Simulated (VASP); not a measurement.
# BeTe (P1) in VASP: convergence with PREC

Aim: find how far PREC must go before the results for BeTe settle, at PBE. This setting moves, with any that are tied to it; all else stays.

All numbers are computed with VASP 6.6.1; they aren't measurements. Logs are shortened: lines on timing, memory, paths and dates and some standing lists are left out, and cuts for length are marked.

**1. The cell of the first run**

The typed cell holds 2 atoms: a = 5.119 Å, b = 5.119 Å, c = 3.569 Å, α = 90.00°, β = 90.00°, γ = 139.14°.

The cell was built by a generator and needn't be a form met in nature.

The cell isn't the ideal one: atoms moved at random, drawn with an rms of 0.02 Å.

**2. With PREC Low**

Input file INCAR:

```
SYSTEM = BeTe
PREC = Low
ENCUT = 520
EDIFF = 1E-6
ISMEAR = 0
SIGMA = 0.02
LREAL = .FALSE.
LASPH = .TRUE.
NELM = 60
ALGO = Normal
ISIF = 2
LWAVE = .FALSE.
LCHARG = .FALSE.
GGA = PE
NBANDS = 11
```

Input file KPOINTS:

```
regular mesh
0
G
  6 6 6
  0 0 0
```

Input file POSCAR:

```
BeTe
1.0
    1.7870000000     -4.7974500000      0.0000000000
    1.7870000000      4.7974500000      0.0000000000
    0.0000000000      0.0000000000      3.5691500000
Be Te
1 1
Direct
    0.5046470000      0.5063370000      0.4954830000
    0.0010080000      0.0002490000     -0.0038760000
```

Potentials or basis: VASP PAW PBE potentials, release 64 (Be, Te).

The run is started by

```bash
> cat potpaw_PBE.64/Be/POTCAR potpaw_PBE.64/Te/POTCAR > POTCAR
> mpirun -np 1 vasp_std > vasp.out
```

Wall time 69 s (1 thread of Intel Xeon Platinum 8375C at 2.90GHz (Ice Lake), shared host); peak memory 0.17 GiB.

What came out:

```
Free energy            : -6.1080 eV
Pressure               : -0.1 GPa
Largest force          : 0.050 eV/Å
Band gap on the k mesh : none (metal or under the smearing width)
```

**3. With PREC Medium**

INCAR, as its differences from that of step 2:

```diff
@@ -1,3 +1,3 @@
 SYSTEM = BeTe
-PREC = Low
+PREC = Medium
 ENCUT = 520
```

KPOINTS is that of step 2.

POSCAR is that of step 2.

Potentials or basis: VASP PAW PBE potentials, release 64 (Be, Te).

The run is started by

```bash
> cat potpaw_PBE.64/Be/POTCAR potpaw_PBE.64/Te/POTCAR > POTCAR
> mpirun -np 1 vasp_std > vasp.out
```

Run time: 75 s. Hardware: 1 thread of Intel Xeon Platinum 8375C at 2.90GHz (Ice Lake), shared host; peak memory 0.18 GiB.

What came out:

- Free energy: -6.1080 eV
- Pressure: -0.1 GPa
- Largest force: 0.050 eV/Å
- Band gap on the k mesh: none (metal or under the smearing width)

**4. With PREC Single**

INCAR, as its differences from that of step 3:

```diff
@@ -1,3 +1,3 @@
 SYSTEM = BeTe
-PREC = Medium
+PREC = Single
 ENCUT = 520
```

KPOINTS is that of step 3.

POSCAR is that of step 3.

The run is started by

```bash
> cat potpaw_PBE.64/Be/POTCAR potpaw_PBE.64/Te/POTCAR > POTCAR
> mpirun -np 1 vasp_std > vasp.out
```

It took 2.3 min on 1 thread of Intel Xeon Platinum 8375C at 2.90GHz (Ice Lake), shared host; peak memory 0.19 GiB.

What came out:

```yaml
Free_energy: -6.1079 eV
Pressure: -0.1 GPa
Largest_force: 0.050 eV/Å
Band_gap_on_the_k_mesh: none (metal or under the smearing width)
```

**5. With PREC Normal**

INCAR, as its differences from that of step 4:

```diff
@@ -1,3 +1,3 @@
 SYSTEM = BeTe
-PREC = Single
+PREC = Normal
 ENCUT = 520
```

KPOINTS is that of step 4.

POSCAR is that of step 4.

The run is started by

```bash
> cat potpaw_PBE.64/Be/POTCAR potpaw_PBE.64/Te/POTCAR > POTCAR
> mpirun -np 1 vasp_std > vasp.out
```

It took 50 s on 1 thread of Intel Xeon Platinum 8375C at 2.90GHz (Ice Lake), shared host; peak memory 0.2 GiB.

What came out:

| Item | Value |
| --- | --- |
| Free energy | -6.1079 eV |
| Pressure | -0.1 GPa |
| Largest force | 0.050 eV/Å |
| Band gap on the k mesh | none (metal or under the smearing width) |

**6. With PREC High**

INCAR, as its differences from that of step 5:

```diff
@@ -1,3 +1,3 @@
 SYSTEM = BeTe
-PREC = Normal
+PREC = High
 ENCUT = 520
```

KPOINTS is that of step 5.

POSCAR is that of step 5.

Potentials or basis: VASP PAW PBE potentials, release 64 (Be, Te).

The run is started by

```bash
> cat potpaw_PBE.64/Be/POTCAR potpaw_PBE.64/Te/POTCAR > POTCAR
> mpirun -np 1 vasp_std > vasp.out
```

It took 1.9 min on 1 thread of Intel Xeon Platinum 8375C at 2.90GHz (Ice Lake), shared host; peak memory 0.19 GiB.

What came out:

* Free energy: -6.1079 eV
* Pressure: -0.1 GPa
* Largest force: 0.050 eV/Å
* Band gap on the k mesh: none (metal or under the smearing width)

**7. With PREC Accurate**

INCAR, as its differences from that of step 6:

```diff
@@ -1,3 +1,3 @@
 SYSTEM = BeTe
-PREC = High
+PREC = Accurate
 ENCUT = 520
```

KPOINTS is that of step 6.

POSCAR is that of step 6.

Potentials or basis: VASP PAW PBE potentials, release 64 (Be, Te).

The run is started by

```bash
> cat potpaw_PBE.64/Be/POTCAR potpaw_PBE.64/Te/POTCAR > POTCAR
> mpirun -np 1 vasp_std > vasp.out
```

OUTCAR:

```text
SYSTEM = BeTe
   PREC = Accurate
   ENCUT = 520
   EDIFF = 1E-6
   ISMEAR = 0
   LREAL = .FALSE.
   LASPH = .TRUE.
   NELM = 60
   ISIF = 2
   GGA = PE

 ion  position               nearest neighbor table
   1  0.505  0.506  0.495-   2 2.51   2 2.51   2 2.54   2 2.54
   2  0.001  0.000  0.996-   1 2.51   1 2.51   1 2.54   1 2.54

  LATTYP: Found a base centered orthorhombic cell.
 ALAT       =     3.5740000000
 B/A-ratio  =     2.6846390599
 C/A-ratio  =     0.9986429771

  Lattice vectors:

 A1 = (   1.7870000000,  -4.7974500000,   0.0000000000)
 A2 = (   1.7870000000,   4.7974500000,   0.0000000000)
 A3 = (   0.0000000000,   0.0000000000,   3.5691500000)

Analysis of symmetry for initial positions (statically):
=====================================================================
 Subroutine PRICEL returns:
 Original cell was already a primitive cell.

 Routine SETGRP: Setting up the symmetry group for a
 base centered orthorhombic supercell.

 Subroutine GETGRP returns: Found  1 space group operations
 (whereof  1 operations were pure point group operations)
 out of a pool of  8 trial point group operations.

The static configuration has the point symmetry C_1 .

Analysis of symmetry for dynamics (positions and initial velocities):
=====================================================================
 Subroutine PRICEL returns:
 Original cell was already a primitive cell.

 Routine SETGRP: Setting up the symmetry group for a
 base centered orthorhombic supercell.

[... 149 lines left out ...]
  ---------------------------------------------------
  free energy    TOTEN  =        -6.10790287 eV

  energy without entropy =       -6.10732635  energy(sigma->0) =       -6.10761461

 E-fermi :   2.5549     XC(G=0):  -7.5662

 val. band max:        2.5516885537   @ k =   0.3333  -0.3333   0.3333
 cond. band min:       2.5565985043   @ k =   0.1667   0.1667   0.0000
 fundamental gap:      0.0049099506
 Fermi energy:         2.5549232493

 k-point     1 :       0.0000    0.0000    0.0000
  band No.  band energies     occupation
      1      -9.5711      2.00000
      2       0.1530      2.00000
      3       1.2724      2.00000
      4       1.3002      2.00000
      5       4.7023      0.00000
      6       6.2075      0.00000
      7       7.6943      0.00000
      8       8.4318      0.00000
      9      11.7971      0.00000
     10      11.8133      0.00000
     11      12.4794      0.00000
[... 309 lines left out ...]
 k-point    24 :       0.0000    0.1667   -0.1667
  band No.  band energies     occupation
      1      -9.1159      2.00000
      2      -0.0938      2.00000
      3      -0.0423      2.00000
      4       0.6229      2.00000
      5       6.4833      0.00000
      6       6.9717      0.00000
      7       7.1442      0.00000
      8       8.2527      0.00000
      9      10.1520      0.00000
     10      10.8174      0.00000
     11      12.3920      0.00000

 [... further k-points ...]

------------------------ aborting loop because EDIFF is reached ----------------------------------------

  FORCE on cell =-STRESS in cart. coord.  units (eV):
  Direction    XX          YY          ZZ          XY          YZ          ZX
  --------------------------------------------------------------------------------------
  -------------------------------------------------------------------------------------
  Total        0.1263641     -0.0111260     -0.2281951     -0.0005630      0.0000722     -0.0014213
  in kB        3.3082966     -0.2912869     -5.9743020     -0.0147404      0.0018900     -0.0372098
  external PRESSURE =      -0.9857641 kB  Pullay stress =       0.0000000 kB

 VOLUME and BASIS-vectors are now :
 -----------------------------------------------------------------------------
  energy-cutoff  :      520.00
  volume of cell :       61.20
      direct lattice vectors                 reciprocal lattice vectors
     1.787000000 -4.797450000  0.000000000     0.279798545 -0.104222035  0.000000000
     1.787000000  4.797450000  0.000000000     0.279798545  0.104222035  0.000000000
     0.000000000  0.000000000  3.569150000     0.000000000  0.000000000  0.280178754

 POSITION                                       TOTAL-FORCE (eV/Angst)
 -----------------------------------------------------------------------------------
      1.80663      0.00811      1.76845        -0.049495     -0.003297      0.005895
      0.00225     -0.00364      3.55532         0.049495      0.003297     -0.005895
 -----------------------------------------------------------------------------------
    total drift:                                0.000007      0.000012      0.000026

  FREE ENERGIE OF THE ION-ELECTRON SYSTEM (eV)
  ---------------------------------------------------
  free  energy   TOTEN  =        -6.1079028719 eV

  energy  without entropy=       -6.1073263484  energy(sigma->0) =       -6.10761461
```

OSZICAR:

```text
N       E                     dE             d eps       ncg     rms          rms(c)
DAV:   1     0.158446910326E+02    0.15845E+02   -0.27461E+03  2464   0.535E+02
DAV:   2    -0.505630393208E+01   -0.20901E+02   -0.19725E+02  3206   0.844E+01
DAV:   3    -0.612619028955E+01   -0.10699E+01   -0.10618E+01  3208   0.177E+01
DAV:   4    -0.613907663072E+01   -0.12886E-01   -0.12880E-01  3073   0.228E+00
DAV:   5    -0.613931055063E+01   -0.23392E-03   -0.23391E-03  3164   0.306E-01    0.468E+00
DAV:   6    -0.611194527312E+01    0.27365E-01   -0.20790E-02  2875   0.591E-01    0.285E+00
DAV:   7    -0.610652915217E+01    0.54161E-02   -0.29439E-02  2872   0.738E-01    0.232E-01
DAV:   8    -0.610725757024E+01   -0.72842E-03   -0.10579E-03  2863   0.165E-01    0.107E-01
DAV:   9    -0.610774454602E+01   -0.48698E-03   -0.55126E-04  2705   0.103E-01    0.475E-02
DAV:  10    -0.610784242213E+01   -0.97876E-04   -0.48629E-05  2891   0.374E-02    0.276E-02
DAV:  11    -0.610790070312E+01   -0.58281E-04   -0.84552E-05  2639   0.438E-02    0.572E-03
DAV:  12    -0.610790207403E+01   -0.13709E-05   -0.12753E-06  3026   0.694E-03    0.257E-03
DAV:  13    -0.610790287191E+01   -0.79788E-06   -0.10006E-06  2729   0.521E-03
   1 F= -.61079029E+01 E0= -.61076146E+01  d E =-.576524E-03
```

stdout:

```text
POSCAR found type information on POSCAR BeTe
 POSCAR found :  2 types and       2 ions
 scaLAPACK will be used
 LDA part: xc-table for (Slater+PW92), standard interpolation
 POSCAR, INCAR and KPOINTS ok, starting setup
 FFT: planning ... GRIDC
 FFT: planning ... GRID_SOFT
 FFT: planning ... GRID
 WAVECAR not read
 entering main loop
```

Run time: 91 s. Hardware: 1 thread of Intel Xeon Platinum 8375C at 2.90GHz (Ice Lake), shared host; peak memory 0.24 GiB.

What came out:

```
Free energy            : -6.1079 eV
Pressure               : -0.1 GPa
Largest force          : 0.050 eV/Å
Band gap on the k mesh : none (metal or under the smearing width)
```

**8. Result**

```tsv
PREC	energy less the tightest run, at zero smearing (meV/atom)	SCF cycles	CPU time (s)	peak memory (GiB)
Low	-0.06	13	68	0.17
Medium	-0.03	13	74	0.18
Single	-0.01	13	140	0.19
Normal	0.00	13	50	0.2
High	0.00	13	110	0.19
Accurate	0.00	13	90	0.24
```

Against the tightest run, the energy stays within 1 meV/atom from Low on. The tightest run that finished is the yardstick and may itself not be fully converged.
